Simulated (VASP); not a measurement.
Here is a VASP 6.6.1 calculation.

Contents of INCAR:

```
SYSTEM = SnS
  ALGO = Normal
  EDIFF = 1E-6
  ENCUT = 520
  GGA = PS
  ISIF = 2
  ISMEAR = 0
  LASPH = .TRUE.
  LCHARG = .FALSE.
  LREAL = .FALSE.
  LWAVE = .FALSE.
  NBANDS = 17
  NELM = 60
  PREC = Accurate
  SIGMA = 0.01
```

The input KPOINTS:

```
k-points
0
G
  6 6 6
  0 0 0
```

Contents of POSCAR:

```
SnS
1.0
    0.0000000000      2.9035652234      2.9035652234
    2.9035652234      0.0000000000      2.9035652234
    2.9035652234      2.9035652234      0.0000000000
Sn S
1 1
Direct
    0.0000000000      0.0000000000      0.0000000000
    0.5000000000      0.5000000000      0.5000000000
```

Potentials or basis: VASP PAW PBE potentials, release 64 (Sn_d, S).

Command:

```sh
$ cat potpaw_PBE.64/Sn_d/POTCAR potpaw_PBE.64/S/POTCAR > POTCAR
$ mpirun -np 1 vasp_std > vasp.out
```

**Question.** Estimate the pressure.

**Answer.** -2.4 GPa.

**Question.** What does it give for the band gap on the k mesh?

**Answer.** 0.69 eV, direct.

Caveat: the PAW data sets were made with another functional, which shifts forces and pressure a little; spin-orbit coupling is left out, which moves the levels of the heavy elements. A k mesh can miss the band edges.

Time and hardware: the PBEsol single point behind this (2 atoms in its input) took 17 s of wall time on one MPI rank of Intel Xeon Platinum 8259CL (Skylake/Cascade Lake). The host was shared, so the time is rough.
